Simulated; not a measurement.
**Relaxing lead (omega (AlB2-type))**

Theory: DFT, revPBE, plane waves (420 eV) with PAW, scalar-relativistic. The PAW files were generated under PBE, with cores re-solved for the functional.

k-point mesh 7×7×9, Fermi-Dirac smearing 0.1 eV, no spin polarisation. Cell and atoms relax.

Starting structure:

```cif
data_structure
_symmetry_space_group_name_H-M 'P 1'
_symmetry_Int_Tables_number 1
_cell_length_a 5.5549
_cell_length_b 5.5549
_cell_length_c 3.4051
_cell_angle_alpha 90.000
_cell_angle_beta 90.000
_cell_angle_gamma 120.000
_cell_volume 90.99
loop_
_atom_site_label
_atom_site_type_symbol
_atom_site_fract_x
_atom_site_fract_y
_atom_site_fract_z
_atom_site_occupancy
Pb1 Pb 0.00000 0.00000 0.00000 1
Pb2 Pb 0.33333 0.66667 0.50000 1
Pb3 Pb 0.66667 0.33333 0.50000 1
```

**Question.** What cell does the relaxation end in?

**Answer.** P6/mmm with a = 5.753 Å, c = 3.472 Å (c/a = 0.604); 33.17 Å³ per atom against 30.33 at the start (9.4 %).

**Question.** How much energy does the relaxation gain?

**Answer.** 31.5 meV per atom.

Path of the relaxation (the plane waves are chosen anew near the end, which can shift the energy a little):

```json
{"step": "0", "E − E(final) (meV/atom)": "31.51", "V (Å³/atom)": "30.331", "P (GPa)": "3.83", "max force (eV/Å)": "0.000"}
{"step": "1", "E − E(final) (meV/atom)": "0.94", "V (Å³/atom)": "33.454", "P (GPa)": "-0.29", "max force (eV/Å)": "0.000"}
{"step": "2", "E − E(final) (meV/atom)": "0.48", "V (Å³/atom)": "33.212", "P (GPa)": "-0.05", "max force (eV/Å)": "0.000"}
{"step": "3", "E − E(final) (meV/atom)": "0.37", "V (Å³/atom)": "33.127", "P (GPa)": "0.04", "max force (eV/Å)": "0.000"}
{"step": "4", "E − E(final) (meV/atom)": "0.35", "V (Å³/atom)": "33.170", "P (GPa)": "0.00", "max force (eV/Å)": "0.000"}
{"step": "5", "E − E(final) (meV/atom)": "0.00", "V (Å³/atom)": "33.170", "P (GPa)": "-0.01", "max force (eV/Å)": "0.000"}
```

Time and hardware: the revPBE relaxation behind this (3 atoms in its input) took 11 s (wall time) on 2 threads (processor not recorded). The program was a development build.
